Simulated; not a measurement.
All numbers below come from an electronic-structure code, DFT PBE, scalar-relativistic, plane waves, PAW. All cells share a 420 eV cutoff and Γ-centred k meshes spaced at most about 0.3 Å⁻¹ (about 0.25 or finer for metals, 2π included). No spin polarisation in the final relaxations.

These are static total energies at zero pressure. All come from trial cells, and lower structures may exist.

Question: Order these relaxed structures of Be2ZnTe2O by energy, lowest first, with the energy over the lowest of them.
A.

```
CELL_PARAMETERS angstrom
3.52611 0.00000 0.00000
-1.76306 3.05370 0.00000
0.00000 0.00000 9.01091
ATOMIC_POSITIONS crystal
Be 0.33333 0.66667 0.39522
Be 0.66667 0.33333 0.60478
Zn 0.00000 0.00000 0.00000
Te 0.33333 0.66667 0.78461
Te 0.66667 0.33333 0.21539
O 0.00000 0.00000 0.50000
```

B.

```
CELL_PARAMETERS angstrom
-2.36806 2.36806 5.53471
2.36806 -2.36806 5.53471
2.36806 2.36806 -5.53471
ATOMIC_POSITIONS crystal
Be 0.12949 0.12949 0.00000
Be 0.87051 0.87051 0.00000
Zn 0.50000 0.50000 0.00000
Te 0.25000 0.75000 0.50000
Te 0.75000 0.25000 0.50000
O 0.00000 0.00000 0.00000
```

C.

```
CELL_PARAMETERS angstrom
3.74109 0.00000 0.00000
-1.87054 3.23988 0.00000
0.00000 0.00000 10.28332
ATOMIC_POSITIONS crystal
Be 0.33333 0.66667 0.36408
Be 0.66667 0.33333 0.63592
Zn 0.00000 0.00000 0.00000
Te 0.00000 0.00000 0.26077
Te 0.00000 0.00000 0.73923
O 0.00000 0.00000 0.50000
```

D.

```
CELL_PARAMETERS angstrom
2.05882 -6.95143 0.00000
2.05882 6.95143 0.00000
0.00000 0.00000 3.62383
ATOMIC_POSITIONS crystal
Be 0.50000 0.00000 0.50000
Be 0.00000 0.50000 0.50000
Zn 0.00000 0.00000 0.00000
Te 0.64257 0.35743 0.00000
Te 0.35743 0.64257 0.00000
O 0.50000 0.50000 0.50000
```

Answer: B (0 meV/atom), A (389 meV/atom), C (588 meV/atom), D (733 meV/atom). Forms: B I4/mmm; A P-3m1; C P-3m1; D Cmmm.

Spin–orbit coupling, which can matter for Te, is left out. Cells relaxed within their symmetry can be saddle points. Some candidate types were left out of the draw beforehand, so a known form may be missing.

Run times: 4 of the runs behind this (PBE cell relaxation; inputs of 6 atoms) took 64 s to 2.9 min of wall time each, on one thread of Intel Xeon Platinum 8259CL (Skylake/Cascade Lake). Launch command: `dft run input.yaml --threads 1 --pin off --max-ram 2560MiB --backend cpu --events-out ev --progress --plain --runs-dir out`. The hosts were shared, and the program was a development build.
